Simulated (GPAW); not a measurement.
# CuO (Pm-3m) in GPAW: further runs

One crystal, CuO, is run at these levels: mBEEF, TPSS, rSCAN; tasks: equation of state, band structure.

Everything below comes from runs of GPAW 26.7.0. Logs are shortened: lines on timing, memory, paths and dates and some standing lists are left out, and cuts for length are marked. The log counts tension as positive stress, the text compression.

**1. The crystal as given**

It takes space group Pm-3m (No. 221, cubic). Conventional cell: a = 2.553 Å, b = 2.553 Å, c = 2.553 Å, α = 90.00°, β = 90.00°, γ = 90.00°. Cu (site symmetry m-3m) has 8 O at 2.21 Å as nearest neighbours. O (site symmetry m-3m) has 8 Cu at 2.21 Å as nearest neighbours.

Measurements of this composition are mostly on another form, of space group No. 15.

**2. Equation of state, mBEEF**

Contents of run.py:

```python
from ase import Atoms
from ase.eos import EquationOfState
from ase.io import Trajectory
from ase.units import GPa
from gpaw import GPAW, PW

atoms = Atoms(['Cu', 'O'],
              cell=[[2.55255061, 0.0, 0.0],
                    [0.0, 2.55255061, 0.0],
                    [0.0, 0.0, 2.55255061]],
              scaled_positions=[[0.0, 0.0, 0.0],
                                [0.5, 0.5, 0.5]],
              pbc=True)

traj = Trajectory('eos.traj', 'w')
volumes, energies = [], []
for x in [0.94, 0.96, 0.98, 1.0, 1.02, 1.04, 1.06]:
    a = atoms.copy()
    a.set_cell(atoms.cell * x**(1 / 3), scale_atoms=True)
    calc = GPAW(mode=PW(800),
                xc='mBEEF',
                kpts={'size': (8, 8, 8), 'gamma': True},
                occupations={'name': 'fermi-dirac', 'width': 0.05},
                nbands=19,
                convergence={'density': 1e-05, 'energy': 1e-05},
                maxiter=150,
                txt=f'eos-{x:.2f}.txt')
    a.calc = calc
    energies.append(a.get_potential_energy(force_consistent=True))
    volumes.append(a.get_volume())
    p = -a.get_stress()[:3].mean() / GPa
    calc.write(f'eos-{x:.2f}.gpw')
    traj.write(a)
    print(f'{x:.2f} {volumes[-1]:10.4f} A^3 {energies[-1]:14.6f} eV {p:9.3f} GPa', flush=True)

v0, e0, B = EquationOfState(volumes, energies, eos='birchmurnaghan').fit()
print(f'V0 = {v0:.4f} A^3, E0 = {e0:.6f} eV, B0 = {B / GPa:.2f} GPa')
```

Potentials or basis: GPAW PAW data sets (gpaw-data 1.2.1), pw.

Launch:

```console
OMP_NUM_THREADS=1 python run.py
```

What it wrote:

```text
__  _  _
 | _ |_)|_||  |
 |__||  | ||/\| - 26.7.0

Input parameters:
  mode=PW(ecut=800.0),
  convergence={'density': 1e-05, 'energy': 1e-05},
  kpts=MonkhorstPack(size=(8, 8, 8), gamma=True),
  maxiter=150,
  nbands=19,
  occupations=Occupations(name='fermi-dirac', width=0.05),
  xc=XC(name='mBEEF')

Diagonalizing LCAO Hamiltonian
Converting LCAO to pw mode
   .-----.
  /|     |
 * | O   |
 | .-----.
 |/     /
 Cu----*

Atoms  # Å, Bohr magnetons
|   | symbol |        x |        y |        z |    initial magnetic moments |
|---|--------|----------|----------|----------|-----------------------------|
| 0 |     Cu | 0.000000 | 0.000000 | 0.000000 | ( 0.0000,  0.0000,  0.0000) |
| 1 |      O | 1.250222 | 1.250222 | 1.250222 | ( 0.0000,  0.0000,  0.0000) |

Unit cell  # Å
| periodic |        x |        y |        z |  lengths |    angles |
|----------|----------|----------|----------|----------|-----------|
|      yes | 2.500443 | 0.000000 | 0.000000 | 2.500443 | 90.000000 |
|      yes | 0.000000 | 2.500443 | 0.000000 | 2.500443 | 90.000000 |
|      yes | 0.000000 | 0.000000 | 2.500443 | 2.500443 | 90.000000 |

Number of symmetries: 48
Symmetry operations  # r_c * U_cc + t_c -> r_c
|    | kind |            matrix            |
|----|------|------------------------------|
|  0 |  E   |  1, 0, 0,  0, 1, 0,  0, 0, 1 |
|  1 |  σ   |  1, 0, 0,  0, 1, 0,  0, 0,-1 |
|  2 |  σ   |  1, 0, 0,  0, 0, 1,  0, 1, 0 |
|  3 |  C4  |  1, 0, 0,  0, 0, 1,  0,-1, 0 |
|  4 |  C4  |  1, 0, 0,  0, 0,-1,  0, 1, 0 |
|  5 |  σ   |  1, 0, 0,  0, 0,-1,  0,-1, 0 |
|  6 |  σ   |  1, 0, 0,  0,-1, 0,  0, 0, 1 |
|  7 |  C2  |  1, 0, 0,  0,-1, 0,  0, 0,-1 |
|  8 |  σ   |  0, 1, 0,  1, 0, 0,  0, 0, 1 |
|  9 |  C2  |  0, 1, 0,  1, 0, 0,  0, 0,-1 |
| 10 |  C3  |  0, 1, 0,  0, 0, 1,  1, 0, 0 |
| 11 |  S6  |  0, 1, 0,  0, 0, 1, -1, 0, 0 |
| 12 |  S6  |  0, 1, 0,  0, 0,-1,  1, 0, 0 |
| 13 |  C3  |  0, 1, 0,  0, 0,-1, -1, 0, 0 |
| 14 |  C4  |  0, 1, 0, -1, 0, 0,  0, 0, 1 |
| 15 |  S4  |  0, 1, 0, -1, 0, 0,  0, 0,-1 |
| 16 |  C3  |  0, 0, 1,  1, 0, 0,  0, 1, 0 |
| 17 |  S6  |  0, 0, 1,  1, 0, 0,  0,-1, 0 |
| 18 |  σ   |  0, 0, 1,  0, 1, 0,  1, 0, 0 |
| 19 |  C4  |  0, 0, 1,  0, 1, 0, -1, 0, 0 |
| 20 |  C2  |  0, 0, 1,  0,-1, 0,  1, 0, 0 |
| 21 |  S4  |  0, 0, 1,  0,-1, 0, -1, 0, 0 |
| 22 |  S6  |  0, 0, 1, -1, 0, 0,  0, 1, 0 |
| 23 |  C3  |  0, 0, 1, -1, 0, 0,  0,-1, 0 |
| 24 |  S6  |  0, 0,-1,  1, 0, 0,  0, 1, 0 |
| 25 |  C3  |  0, 0,-1,  1, 0, 0,  0,-1, 0 |
| 26 |  C4  |  0, 0,-1,  0, 1, 0,  1, 0, 0 |
| 27 |  σ   |  0, 0,-1,  0, 1, 0, -1, 0, 0 |
| 28 |  S4  |  0, 0,-1,  0,-1, 0,  1, 0, 0 |
| 29 |  C2  |  0, 0,-1,  0,-1, 0, -1, 0, 0 |
| 30 |  C3  |  0, 0,-1, -1, 0, 0,  0, 1, 0 |
| 31 |  S6  |  0, 0,-1, -1, 0, 0,  0,-1, 0 |
| 32 |  C4  |  0,-1, 0,  1, 0, 0,  0, 0, 1 |
| 33 |  S4  |  0,-1, 0,  1, 0, 0,  0, 0,-1 |
| 34 |  S6  |  0,-1, 0,  0, 0, 1,  1, 0, 0 |
| 35 |  C3  |  0,-1, 0,  0, 0, 1, -1, 0, 0 |
| 36 |  C3  |  0,-1, 0,  0, 0,-1,  1, 0, 0 |
| 37 |  S6  |  0,-1, 0,  0, 0,-1, -1, 0, 0 |
| 38 |  σ   |  0,-1, 0, -1, 0, 0,  0, 0, 1 |
| 39 |  C2  |  0,-1, 0, -1, 0, 0,  0, 0,-1 |
| 40 |  σ   | -1, 0, 0,  0, 1, 0,  0, 0, 1 |
| 41 |  C2  | -1, 0, 0,  0, 1, 0,  0, 0,-1 |
| 42 |  C2  | -1, 0, 0,  0, 0, 1,  0, 1, 0 |
| 43 |  S4  | -1, 0, 0,  0, 0, 1,  0,-1, 0 |
| 44 |  S4  | -1, 0, 0,  0, 0,-1,  0, 1, 0 |
| 45 |  C2  | -1, 0, 0,  0, 0,-1,  0,-1, 0 |
| 46 |  C2  | -1, 0, 0,  0,-1, 0,  0, 0, 1 |
| 47 |  i   | -1, 0, 0,  0,-1, 0,  0, 0,-1 |

BZ-sampling:
  Number of BZ points: 512
  Number of IBZ points: 35

  Monkhorst-Pack size: [8, 8, 8]
  Monkhorst-Pack shift: [0.0625, 0.0625, 0.0625]

K-points  # in reciprocal-cell coordinates
|     |                                coordinates |     weight |
|-----|--------------------------------------------|------------|
|   0 | (  0.00000000,   0.00000000,   0.00000000) | 0.00195312 |
|   1 | (  0.12500000,   0.00000000,   0.00000000) | 0.01171875 |
|   2 | (  0.12500000,   0.12500000,   0.00000000) | 0.02343750 |
|   3 | (  0.12500000,   0.12500000,   0.12500000) | 0.01562500 |
|   4 | (  0.25000000,   0.00000000,   0.00000000) | 0.01171875 |
|   5 | (  0.25000000,   0.12500000,   0.00000000) | 0.04687500 |
|   6 | (  0.25000000,   0.12500000,   0.12500000) | 0.04687500 |
|   7 | (  0.25000000,   0.25000000,   0.00000000) | 0.02343750 |
|   8 | (  0.25000000,   0.25000000,   0.12500000) | 0.04687500 |
|   9 | (  0.25000000,   0.25000000,   0.25000000) | 0.01562500 |
| ... |                                            |            |
|  34 | (  0.50000000,   0.50000000,   0.50000000) | 0.00195312 |

Plane wave coefficients: 840
Cutoff: 800.0 eV

Spin-components: 1 (collinear spins)
Bands:           19
Projectors:      11
Spin-degeneracy: 2
Datatype:        complex128

Parallelization:
  kpt:    1
  domain: 1
  band:   1

Density:
  Valence electrons: 17.0
  Components: 1
  Grid points: [18 18 18]
  Charge: 0.0  # |e|

Potential:
  Grid points: [18 18 18]

species:
  Cu:
    name:    Copper
    Z:       29.0
    valence: 11
    core:    18
    charge:  0.0  # [|e|]
    compensation charges:
      type: gauss
      rc: 0.33  # [Å]
      lmax: 2
    cutoffs:
      filter: 2.06  # [Å]
      core: 2.43  # [Å]
    projectors
    | kind |    occ | energy [eV] | rcut [Å] |
    |------|--------|-------------|----------|
    |   4s |  1.000 |      -4.609 |    1.164 |
    |   4p |  0.000 |      -0.698 |    1.164 |
    |   3d | 10.000 |      -5.039 |    1.058 |
    |    s |        |      22.603 |    1.164 |
    |    p |        |      26.513 |    1.164 |
    |    d |        |      22.172 |    1.058 |

    Using partial waves for Cu as LCAO basis

  O:
    name:    Oxygen
    Z:       8.0
    valence: 6
    core:    2
    charge:  0.0  # [|e|]
    compensation charges:
      type: gauss
      rc: 0.21  # [Å]
      lmax: 2
    cutoffs:
      filter: 1.17  # [Å]
      core: 0.83  # [Å]
    projectors
    | kind |    occ | energy [eV] | rcut [Å] |
    |------|--------|-------------|----------|
    |   2s |  2.000 |     -23.961 |    0.688 |
    |   2p |  4.000 |      -9.029 |    0.598 |
    |    s |        |       3.251 |    0.688 |
    |    p |        |      18.182 |    0.598 |
    |    d |        |       0.000 |    0.619 |

    Using partial waves for O as LCAO basis

Reference energy: -47062.304142  # eV

eigensolver:
  PPCG
  Converge bands: occupied
  niter=2

density mixing:
  MSR1-Mixer
  Pratt-step length: 0.05
  Maximum mixing coefficient: 0.75
  Old densities: 10
  SVD Regularization: 0.005
  Good broyden scale: 1.0
  Trust region scale: 1.0
  Backstep threshold: 4.0
  History deletion threshold: 6.0
  Fourier metric: weight=20.0, sigma=0.015

occupation numbers:
  Fermi-Dirac:
    width: 0.0500  # eV

poisson solver:
  ecut: 6400.0  # eV

xc functional:
  name: mBEEF with 2 nearest neighbor stencil

convergence criteria:
- Maximum integral of absolute [dens]ity change: 1e-05 electrons / valence electron
- Maximum [total energy] change in last 3 cyles: 1e-05 eV / valence electron
- Maximum integral of absolute [eigenst]ate change: 4e-08 eV^2 / valence electron
maximum number of iterations: 150

SCF iterations
|iter     | |      energy | eigst |  dens |
|---------|-|-------------|-------|-------|
|iter:   1| |  -83.721034 | -0.08 |       |
|iter:   2| |  -74.899853 | -1.21 | -0.90 |
|iter:   3| |  -74.149317 | -2.05 | -1.03 |
|iter:   4| |  -74.154389 | -2.25 | -1.34 |
|iter:   5| |  -74.188392 | -3.20 | -1.67 |
|iter:   6| |  -74.179482 | -3.11 | -1.80 |
|iter:   7| |  -74.179893 | -4.15 | -2.43 |
|iter:   8| |  -74.179865 | -5.66 | -3.15 |
|iter:   9| |  -74.179868c| -6.30 | -3.60 |
|iter:  10| |  -74.179870c| -7.28 | -3.98 |
|iter:  11| |  -74.179871c| -8.56c| -4.59 |
|iter:  12| |  -74.179871c| -7.63c| -5.11c|

Converged in 12 steps
Energy contributions relative to reference atoms: (reference = -47062.304142)

Energy contributions:
  Kinetic:          38.071545
  Coulomb:         -33.855681
  Zero:              0.178753
  External:          0.000000
  Xc:              -78.565376
  Entropy:          -0.018226
  Spinorbit:         0.000000
  ----------------------------
  Free energy:     -74.188984
  Extrapolated:    -74.179871

dipole moment: (-5.276974, -5.276974, -5.276974)  # |e|*Ang

Fermi level: 9.087
Eigenvalues  # (at kpt = [0.000, 0.000, 0.000])
| band index |      eig [eV] | occ [0-2] |
|------------|---------------|-----------|
|          0 |       -12.897 |     2.000 |
|          1 |         5.002 |     2.000 |
|          2 |         5.002 |     2.000 |
|          3 |         6.665 |     2.000 |
|          4 |         6.665 |     2.000 |
|          5 |         6.665 |     2.000 |
[... 9 lines left out ...]
|         15 |        46.114 |     0.000 |
|         16 |        46.370 |     0.000 |
|        ... |               |           |
|         18 |        46.374 |     0.000 |

No gap
No difference between direct/indirect transitions

Stress tensor  # eV/Ang^3
|         x |         y |         z |
|-----------|-----------|-----------|
| -0.222624 |  0.000000 |  0.000000 |
|  0.000000 | -0.222624 |  0.000000 |
|  0.000000 |  0.000000 | -0.222624 |

# Writing to eos-0.94.gpw (mode='')
```

Wall time 4 min (1 thread of Arm Neoverse V2, shared host); peak memory 0.65 GiB.

What came out:

* Equilibrium volume: 9.04 Å³/atom (rough: see the caveat)
* Bulk modulus: 178 GPa (rough)

Energy against volume, from the lowest point:
| volume (Å³/atom) | energy (meV/atom) |
| --- | --- |
| 7.817 | 118.77 |
| 7.983 | 84.17 |
| 8.149 | 56.44 |
| 8.316 | 34.75 |
| 8.482 | 18.44 |
| 8.648 | 6.95 |
| 8.815 | 0.00 |

Caveat: with this Cu data set, volumes or pressures lay over 1.5 % or 2 GPa off other programs in two to four cells of ten; the minimum lies near or beyond the end of the volumes run; the PAW data sets were made with another functional, which shifts forces and pressure a little; the run has no spin polarisation.

**3. Band structure, TPSS**

Contents of run.py:

```python
from ase.dft.bandgap import bandgap
from ase.io import read, write
from ase.units import GPa
from gpaw import GPAW, PW

atoms = read('POSCAR')

calc = GPAW(mode=PW(800),
            xc='MGGA_X_TPSS+MGGA_C_TPSS',
            kpts={'size': (8, 8, 8), 'gamma': True},
            occupations={'name': 'fermi-dirac', 'width': 0.05},
            nbands=19,
            convergence={'density': 1e-05, 'energy': 1e-05},
            eigensolver='davidson',
            maxiter=150,
            txt='gpaw.txt')
atoms.calc = calc
energy = atoms.get_potential_energy()
forces = atoms.get_forces()
stress = atoms.get_stress()
calc.write('gs.gpw')
write('result.traj', atoms)
print(f'Energy: {energy:.6f} eV')
print('Forces (eV/A):')
print(forces.round(4))
print('Stress (GPa):', (stress / GPa).round(3))
print('Fermi level:', round(calc.get_fermi_level(), 4), 'eV')
print(f'Gap: {bandgap(calc)[0]:.4f} eV, direct: {bandgap(calc, direct=True)[0]:.4f} eV')

path = atoms.cell.bandpath('GXMGRX,MR', npoints=100, eps=1e-4)
bs_calc = calc.fixed_density(kpts=path, symmetry='off', nbands=27,
                             convergence={'bands': 'CBM+6.0', 'eigenstates': 1e-6}, txt='bands.txt')
bs = bs_calc.band_structure()
bs.write('bs.json')
print(f'Gap on the path: {bandgap(bs_calc)[0]:.4f} eV')
```

Contents of POSCAR:

```
CuO
1.0
    2.5525506100      0.0000000000      0.0000000000
    0.0000000000      2.5525506100      0.0000000000
    0.0000000000      0.0000000000      2.5525506100
Cu O
1 1
Direct
    0.0000000000      0.0000000000      0.0000000000
    0.5000000000      0.5000000000      0.5000000000
```

Potentials or basis: GPAW PAW data sets (gpaw-data 1.2.1), pw.

Launch:

```console
OMP_NUM_THREADS=1 python run.py
```

Wall time 87 s (1 thread of Arm Neoverse V2, shared host); peak memory 0.3 GiB.

It converged, with:

```yaml
Free_energy: -18.5322 eV
Pressure: 14.8 GPa
Band_gap_along_the_path: none (metal or under the smearing width)
```

Levels at the corners of the path, in eV from the Fermi level:
| point | band 6 | band 7 | band 8 | band 9 | band 10 |
| --- | --- | --- | --- | --- | --- |
| Γ | -2.20 | -1.73 | -1.73 | -1.73 | 1.20 |
| X | -1.66 | -1.25 | 0.44 | 0.44 | 6.91 |
| M | -2.26 | -2.26 | -1.27 | -1.12 | 5.65 |
| Γ | -2.20 | -1.73 | -1.73 | -1.73 | 1.20 |
| R | -1.23 | 0.37 | 0.37 | 0.37 | 7.09 |
| X | -1.66 | -1.25 | 0.44 | 0.44 | 6.91 |
| M | -2.26 | -2.26 | -1.27 | -1.12 | 5.65 |
| R | -1.23 | 0.37 | 0.37 | 0.37 | 7.09 |

Caveat: with this Cu data set, volumes or pressures lay over 1.5 % or 2 GPa off other programs in two to four cells of ten; the PAW data sets were made with another functional, which shifts forces and pressure a little; an odd number of electrons without spin polarisation forces a metal; a magnetic or distorted state may lie lower; the run has no spin polarisation; semilocal functionals often make such compounds metallic where correlation or magnetic order opens a gap, which also shifts bond lengths.

[end of part 1 of 2]
